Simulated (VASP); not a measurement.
# CuCl in VASP: one cell, several levels of theory

CuCl built on the zincblende prototype, under +2.0 % strain along x alone is computed at one geometry. Runs: PBE, r2SCAN.

Program: VASP 6.6.1. PAW datasets, plane waves. (Simulation; spin polarisation is off.)

**1. The structure to begin with**

The cell comes from an earlier relaxation with r2SCAN in another program, then strained, with the atoms relaxed again.

Space group I-4m2 (No. 119), tetragonal; conventional cell a = 3.788 Å, c = 5.465 Å, 19.61 Å³ an atom. Around Cu lie 4 Cl at 2.34 Å; around Cl lie 4 Cu at 2.34 Å.

Structure file:

```cif
data_structure
_symmetry_space_group_name_H-M 'P 1'
_symmetry_Int_Tables_number 1
_cell_length_a 3.7883
_cell_length_b 3.8264
_cell_length_c 3.8264
_cell_angle_alpha 59.343
_cell_angle_beta 60.329
_cell_angle_gamma 60.329
_cell_volume 39.21
loop_
_atom_site_label
_atom_site_type_symbol
_atom_site_fract_x
_atom_site_fract_y
_atom_site_fract_z
_atom_site_occupancy
Cu1 Cu 0.00000 0.00000 0.00000 1
Cl1 Cl 0.25000 0.25000 0.25000 1
```

**2. PBE at this geometry**

The input, INCAR:

```
ENCUT = 520.000000
SIGMA = 0.020000
EDIFF = 1.00e-07
GGA = PE
PREC = Accurate
IBRION = -1
ISIF = 2
ISMEAR = -1
NBANDS = 16
NELM = 120
NSW = 0
LASPH = .TRUE.
LCHARG = .FALSE.
LWAVE = .FALSE.
LREAL = .FALSE.
```

The input, KPOINTS:

```
KPOINTS created by Atomic Simulation Environment
0
Gamma
8 8 8
0 0 0
```

The input, KPOINTS_OPT:

```
special points
6
Reciprocal
0.0000000000 0.0000000000 0.0000000000 1
-0.5000000000 -0.5000000000 0.0000000000 1
-0.3750000000 -0.3750000000 0.2500000000 1
-0.3750000000 0.0000000000 0.3750000000 1
0.0000000000 0.0000000000 0.5000000000 1
-0.5000000000 -0.2500000000 0.2500000000 1
```

The input, POSCAR:

```
Cu Cl
 1.0000000000000000
     0.0000000000000000    2.6787561796000001    2.6787561796000001
     2.7323313032000001    0.0000000000000000    2.6787561796000001
     2.7323313032000001    2.6787561796000001    0.0000000000000000
 Cu  Cl
   1   1
Cartesian
  0.0000000000000000  0.0000000000000000  0.0000000000000000
  1.3661656516000000  1.3393780897999998  1.3393780897999998
```

Potentials: the recommended PBE PAW datasets, 18 valence electrons in the neutral cell.

The run is started by

```console
$ mpirun -np 1 vasp_std
```

Standard output, without the iteration lines:

```text
POSCAR found type information on POSCAR CuCl
 POSCAR found :  2 types and       2 ions
 LDA part: xc-table for (Slater+PW92), standard interpolation
 POSCAR, INCAR and KPOINTS ok, starting setup
 FFT: planning ... GRIDC
 FFT: planning ... GRID_SOFT
 FFT: planning ... GRID
 WAVECAR not read
 entering main loop
 Start KPOINTS_OPT (optional k-point list driver)
k-point batch [1-6\6]
```

OSZICAR:

```text
N       E                     dE             d eps       ncg     rms          rms(c)
DAV:   1     0.115959695564E+03    0.11596E+03   -0.85303E+03  1912   0.141E+03
DAV:   2     0.280272113620E+01   -0.11316E+03   -0.10285E+03  2048   0.266E+02
DAV:   3    -0.632725261502E+01   -0.91300E+01   -0.89813E+01  2512   0.783E+01
DAV:   4    -0.654444329626E+01   -0.21719E+00   -0.21702E+00  2160   0.117E+01
DAV:   5    -0.655245138208E+01   -0.80081E-02   -0.80071E-02  2840   0.248E+00    0.534E+00
DAV:   6    -0.641967139867E+01    0.13278E+00   -0.14025E+00  2184   0.321E+01    0.317E+00
DAV:   7    -0.634164882619E+01    0.78023E-01   -0.45159E-01  2016   0.177E+01    0.189E+00
DAV:   8    -0.633981807920E+01    0.18307E-02   -0.13323E-02  3048   0.119E+00    0.684E-01
DAV:   9    -0.633969761436E+01    0.12046E-03   -0.29642E-03  2512   0.142E+00    0.648E-02
DAV:  10    -0.633974503293E+01   -0.47419E-04   -0.43313E-04  3064   0.392E-01    0.346E-02
DAV:  11    -0.633979792991E+01   -0.52897E-04   -0.94624E-05  2480   0.119E-01    0.159E-02
DAV:  12    -0.633979619360E+01    0.17363E-05   -0.48465E-06  2976   0.303E-02    0.888E-03
DAV:  13    -0.633979634411E+01   -0.15051E-06   -0.19240E-06  2856   0.217E-02    0.330E-03
DAV:  14    -0.633979639864E+01   -0.54535E-07   -0.12110E-07  2072   0.661E-03
   1 F= -.63397964E+01 E0= -.63397964E+01  d E =-.349666E-08
       N       E                     dE             ncg
DAV:   1     0.230099690853E+04   -0.23365E+04      192
DAV:   2     0.161855693567E+04   -0.68244E+03      224
DAV:   3     0.156669869320E+04   -0.51858E+02      232
DAV:   4     0.156548537925E+04   -0.12133E+01      280
DAV:   5     0.156543868709E+04   -0.46692E-01      224
DAV:   6     0.156543754716E+04   -0.11399E-02      288
DAV:   7     0.156543749880E+04   -0.48367E-04      240
DAV:   8     0.156543749792E+04   -0.87603E-06      248
DAV:   9     0.156543749786E+04   -0.62259E-07      184
```

The lines after F= are the extra pass for the points of KPOINTS_OPT, at fixed density; their E is not a total energy.

OUTCAR, selected sections:

```text
k-points           NKPTS =     59   k-points in BZ     NKDIM =     59   number of bands    NBANDS=     16

   NELECT =      18.0000    total number of electrons

   dimension x,y,z NGX =    28 NGY =   28 NGZ =   28
   dimension x,y,z NGXF=    56 NGYF=   56 NGZF=   56

  energy-cutoff  :      520.00
  volume of cell :       39.21
      direct lattice vectors                 reciprocal lattice vectors
     0.000000000  2.678756180  2.678756180    -0.182993914  0.186653792  0.186653792
     2.732331303  0.000000000  2.678756180     0.182993914 -0.186653792  0.186653792
     2.732331303  2.678756180  0.000000000     0.182993914  0.186653792 -0.186653792

 k-points in reciprocal lattice and weights: KPOINTS created by Atomic Simulation Env
   0.00000000  0.00000000  0.00000000       0.002
   0.12500000  0.00000000  0.00000000       0.016
   0.25000000  0.00000000  0.00000000       0.016
   0.37500000  0.00000000  0.00000000       0.016
   0.50000000  0.00000000  0.00000000       0.008
   0.12500000  0.12500000  0.00000000       0.008
   0.25000000  0.12500000  0.00000000       0.031
   0.37500000  0.12500000 -0.00000000       0.031
[... 51 more k-points ...]

 E-fermi :   4.2884

 k-point     1 :       0.0000    0.0000    0.0000
  band No.  band energies     occupation
      1     -13.0970      2.00000
      2      -1.0104      2.00000
      3      -0.9773      2.00000
      4      -0.9773      2.00000
      5       2.4663      2.00000
      6       2.4923      2.00000
      7       3.9741      2.00000
      8       4.0009      2.00000
      9       4.0009      2.00000
     10       4.5570      0.00000
     11      10.7224      0.00000
     12      10.7569      0.00000
     13      10.7569      0.00000
     14      15.5903      0.00000
     15      15.8853      0.00000
     16      16.7755      0.00000

 k-point     2 :       0.1250    0.0000    0.0000
  band No.  band energies     occupation
      1     -13.0343      2.00000
      2      -1.2923      2.00000
      3      -0.9978      2.00000
      4      -0.9693      2.00000
      5       2.4590      2.00000
      6       2.4816      2.00000
      7       3.6174      2.00000
      8       3.9114      2.00000
      9       3.9258      2.00000
     10       5.2226      0.00000
     11      10.3948      0.00000
     12      10.9290      0.00000
     13      10.9681      0.00000
     14      15.0805      0.00000
     15      15.3121      0.00000
     16      17.2140      0.00000

 k-point     3 :       0.2500    0.0000    0.0000
  band No.  band energies     occupation
      1     -12.8768      2.00000
      2      -1.9285      2.00000
      3      -0.9989      2.00000
      4      -0.9525      2.00000
      5       2.4645      2.00000
      6       2.4774      2.00000
      7       3.1409      2.00000
      8       3.7279      2.00000
      9       3.7382      2.00000
     10       6.2247      0.00000
     11      10.0628      0.00000
     12      11.2064      0.00000
     13      11.3057      0.00000
     14      14.9210      0.00000
     15      15.0232      0.00000
     16      16.3581      0.00000

 k-point     4 :       0.3750    0.0000    0.0000
  band No.  band energies     occupation
      1     -12.7099      2.00000
      2      -2.4845      2.00000
      3      -1.0036      2.00000
      4      -0.9393      2.00000
      5       2.5144      2.00000
      6       2.5146      2.00000
      7       2.7564      2.00000
      8       3.5176      2.00000
      9       3.5277      2.00000
     10       6.7984      0.00000
     11      10.4347      0.00000
     12      11.1750      0.00000
     13      11.3284      0.00000
     14      15.8254      0.00000
     15      15.9144      0.00000
     16      16.0345      0.00000

 k-point     5 :       0.5000    0.0000    0.0000
  band No.  band energies     occupation
      1     -12.6377      2.00000
      2      -2.7001      2.00000
      3      -1.0067      2.00000
      4      -0.9349      2.00000
      5       2.5488      2.00000
      6       2.5541      2.00000
      7       2.6091      2.00000
      8       3.4144      2.00000
      9       3.4262      2.00000
     10       6.9113      0.00000
     11      10.8316      0.00000
     12      11.0957      0.00000
     13      11.2643      0.00000
     14      15.9830      0.00000
     15      17.0227      0.00000
     16      17.1403      0.00000

 k-point     6 :       0.1250    0.1250    0.0000
  band No.  band energies     occupation
      1     -13.0124      2.00000
      2      -1.3197      2.00000
      3      -1.0336      2.00000
      4      -1.0007      2.00000
      5       2.4290      2.00000
      6       2.5023      2.00000
      7       3.6930      2.00000
      8       3.7739      2.00000
      9       3.8186      2.00000
     10       5.4548      0.00000
     11      10.0651      0.00000
     12      11.1089      0.00000
     13      11.1791      0.00000
     14      14.2397      0.00000
     15      15.7985      0.00000
     16      18.0653      0.00000

 k-point     7 :       0.2500    0.1250    0.0000
  band No.  band energies     occupation
      1     -12.8856      2.00000
      2      -1.7870      2.00000
      3      -1.0476      2.00000
      4      -1.0114      2.00000
      5       2.3920      2.00000
      6       2.5262      2.00000
      7       3.2923      2.00000
      8       3.5944      2.00000
      9       3.6990      2.00000
     10       6.3430      0.00000
     11       9.6545      0.00000
     12      11.3262      0.00000
     13      11.5676      0.00000
     14      13.7281      0.00000
     15      15.7731      0.00000
     16      17.8363      0.00000

 k-point     8 :       0.3750    0.1250   -0.0000
  band No.  band energies     occupation
      1     -12.7209      2.00000
      2      -2.3010      2.00000
      3      -1.0839      2.00000
      4      -1.0199      2.00000
      5       2.4158      2.00000
      6       2.5588      2.00000
      7       2.8473      2.00000
      8       3.4025      2.00000
      9       3.5146      2.00000
     10       7.1325      0.00000
     11       9.8336      0.00000
     12      11.0844      0.00000
     13      11.6622      0.00000
     14      14.5800      0.00000
     15      16.4296      0.00000
     16      17.1978      0.00000

[... the tables of k-points 9 to 59 left out ...]

  Total        0.2062130      0.2615350      0.2615350      0.0000000      0.0000000      0.0000000
  in kB        8.4255241     10.6858879     10.6858879      0.0000000      0.0000000      0.0000000
  external PRESSURE =       9.9324333 kB  Pullay stress =       0.0000000 kB

 POSITION                                       TOTAL-FORCE (eV/Angst)
 -----------------------------------------------------------------------------------
      0.00000      0.00000      0.00000         0.000000      0.000000      0.000000
      1.36617      1.33938      1.33938         0.000000     -0.000000     -0.000000
 -----------------------------------------------------------------------------------
    total drift:                               -0.000002     -0.000001     -0.000001

  FREE ENERGIE OF THE ION-ELECTRON SYSTEM (eV)
  ---------------------------------------------------
  free  energy   TOTEN  =        -6.3397963986 eV

  energy  without entropy=       -6.3397963951  energy(sigma->0) =       -6.33979640
```

It took 24 s on 1 MPI rank of Intel Xeon Platinum 8488C, shared host; peak memory 0.18 GiB.

The levels at the points of KPOINTS_OPT are read from vasprun.xml.

Near the gap, in eV above the top of the last filled band v; c is the band after it:

```
point    v−1      v     c   c+1
    Γ   0.00   0.00  0.56  6.72
    X  -1.14  -1.11  3.41  4.44
    U  -1.05  -0.90  4.19  5.13
    K  -1.05  -0.90  4.19  5.13
    L  -0.59  -0.57  2.91  6.83
    W  -1.14  -0.82  5.02  5.25
```

PBE gives a direct gap of 0.56 eV at Γ. The pressure is 0.99 GPa; the forces vanish within 0.01 eV/Å.

[end of part 1 of 2]
